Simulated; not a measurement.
Theory: DFT PBE, scalar-relativistic, plane waves, PAW. All cells share a 420 eV cutoff and Γ-centred k meshes spaced at most about 0.3 Å⁻¹ (about 0.25 or finer for metals, 2π included). Cells run with spin keep no moment; the others have no spin polarisation.

These are static total energies at zero pressure.

Task: Which of these relaxed structures of Ti3Br is the lowest in energy?
A.

```
Ti Br
1.0
     5.13508    0.00000    0.00000
     0.00000    5.13508    0.00000
     0.00000    0.00000    5.13508
Ti Br
6 2
Direct
  0.25000 0.00000 0.50000
  0.50000 0.75000 0.00000
  0.75000 0.00000 0.50000
  0.50000 0.25000 0.00000
  0.00000 0.50000 0.75000
  0.00000 0.50000 0.25000
  0.00000 0.00000 0.00000
  0.50000 0.50000 0.50000
```

B.

```
Ti Br
1.0
     4.08409    0.00000    0.00000
     0.00000    4.08409    0.00000
     0.00000    0.00000    4.08409
Ti Br
3 1
Direct
  0.00000 0.50000 0.50000
  0.50000 0.00000 0.50000
  0.50000 0.50000 0.00000
  0.00000 0.00000 0.00000
```

C.

```
Ti Br
1.0
     0.00000    3.26661    3.26661
     3.26661    0.00000    3.26661
     3.26661    3.26661    0.00000
Ti Br
3 1
Direct
  0.75000 0.75000 0.75000
  0.25000 0.25000 0.25000
  0.50000 0.50000 0.50000
  0.00000 0.00000 0.00000
```

D.

```
Ti Br
1.0
    -2.67726    2.67726    2.67726
     2.67726   -2.67726    2.67726
     2.67726    2.67726   -2.67726
Ti Br
3 1
Direct
  0.50000 0.00000 0.50000
  0.00000 0.50000 0.50000
  0.50000 0.50000 0.00000
  0.00000 0.00000 0.00000
```

Result: A. The next of these, B, lies 123 meV/atom higher. Forms: A Pm-3n; B Pm-3m; C BiF3 (D0_3) type, Fm-3m; D Im-3m. Counting Ti atoms around Br (those within 1.25 times the shortest such distance or 1.15 times the sum of covalent radii; a plus sign parts nearer from farther groups): A has Br 12; B has Br 12; C has Br 8+6; D has Br 6. All come from invented guesses. Shaken at random and relaxed again, C falls into a cell with space group R3m (No. 160), 0.49 eV/atom lower and the lowest form computed, so it is a saddle point or a shallow minimum. Even the lowest of the cells shown lies +0.19 eV/atom against the elements.

In Pm-3m, Im-3m an odd number of electrons in the primitive cell allows no gap without spin; a larger cell or a magnetic state could open one. Cells without such a test can be saddle points. Some types were kept out of the candidates beforehand, so the set may lack a known form.
